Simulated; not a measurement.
TeO2, relaxed from a CdCl2-type start to space group Fm-3m (read at 0.02 Å)

Computed with an electronic-structure code (plane waves, PAW, 420 eV cutoff): PBE, scalar-relativistic, no spin polarisation, 12×12×12 k-mesh, Gaussian smearing of 0.05 eV. The datasets are the program's generated set soft_2.

```cif
data_structure
_symmetry_space_group_name_H-M 'P 1'
_symmetry_Int_Tables_number 1
_cell_length_a 3.8088
_cell_length_b 3.8088
_cell_length_c 3.8088
_cell_angle_alpha 59.983
_cell_angle_beta 59.983
_cell_angle_gamma 59.983
_cell_volume 39.05
loop_
_atom_site_label
_atom_site_type_symbol
_atom_site_fract_x
_atom_site_fract_y
_atom_site_fract_z
_atom_site_occupancy
Te1 Te 0.00000 0.00000 0.00000 1
O1 O 0.24998 0.24998 0.24998 1
O2 O 0.75002 0.75002 0.75002 1
```

This is a trial structure; measured cells of the compound in the Crystallography Open Database are in space groups Pbca, P41212.

Cell and atoms are those of this level's equilibrium.

Path: Γ–T–H2 | H0–L–Γ–S0 | S2–F–Γ, with Γ = (0.000, 0.000, 0.000), T = (0.500, 0.500, 0.500), H2 = (0.750, 0.250, 0.500), H0 = (0.500, -0.250, 0.250), L = (0.500, 0.000, 0.000), S0 = (0.375, -0.375, 0.000), S2 = (0.625, 0.000, 0.375), F = (0.500, 0.000, 0.500) in reciprocal vectors of the calculation's cell.

Task: Is it a metal or an insulator, and if it has a gap, where are the band edges on this path?

Result: An insulator with a gap of 0.83 eV on the path, the valence band topping at T and the conduction band bottoming between F and Γ; the smallest direct gap is 2.37 eV.

Bands as a text map, energy in eV from the Fermi level (dashes), each leg drawn with the same width:
```
  2.86 |     *                    *         * *            *   
  2.57 |    *                     *       **   **              
  2.29 |   **                      *             *          *  
  2.00 |                           **    ***      *            
  1.71 |  **                        **   **                  * 
  1.43 |***                          *****         *          *
  1.14 |                                            *        * 
  0.86 |                                             **     *  
  0.57 |                                               *** *   
  0.29 |                                                  *    
  0.00 |-------------------------------------------------------
 -0.29 |       *               *                               
 -0.57 |      * **          *** **                             
 -0.86 |     *    **       *      *          *                 
 -1.14 |    *       *******                 * *                
 -1.43 |                           *       *   ***             
 -1.71 |   *          ***                     ***********      
 -2.00 |            **   *          *     *  *     ******      
 -2.29 |  *        *      *                **  ****  ******    
 -2.57 |          **       *             *    *     *      *   
 -2.86 |          *         *        *    *        *      * *  
 -3.14 | *       *          *            *   *    *            
 -3.43 |****    **           *      *****   *    *         * **
 -3.71 |    *****             ******    ** *   **              
 -4.00 |                                      *             *  
 -4.29 |                                 **                  * 
 -4.57 |**                           ****                     *
 -4.86 | ***                        **   * * *               * 
        Γ      T      HH       L       Γ       SS      F      Γ
```

Within 0.6 eV of the edges the projected states are 79 % O 2p at the top of the valence band and 72 % Te 5p at the bottom of the conduction band. 

Semilocal functionals underestimate band gaps, commonly by a third or more. For elements this heavy, spin–orbit coupling would shift levels and gaps; it isn't included here.

Run time: the PBE single point behind this (3 atoms in its input) needed 27 s of wall time on 2 threads of Arm Neoverse V1, with a peak memory of 0.53 GiB. Launch command: `dft run input.yaml --threads 2 --pin off --max-ram 2662MiB --backend cpu --events-out ev --progress --plain --runs-dir out`. The host was shared, and the program was a development build.
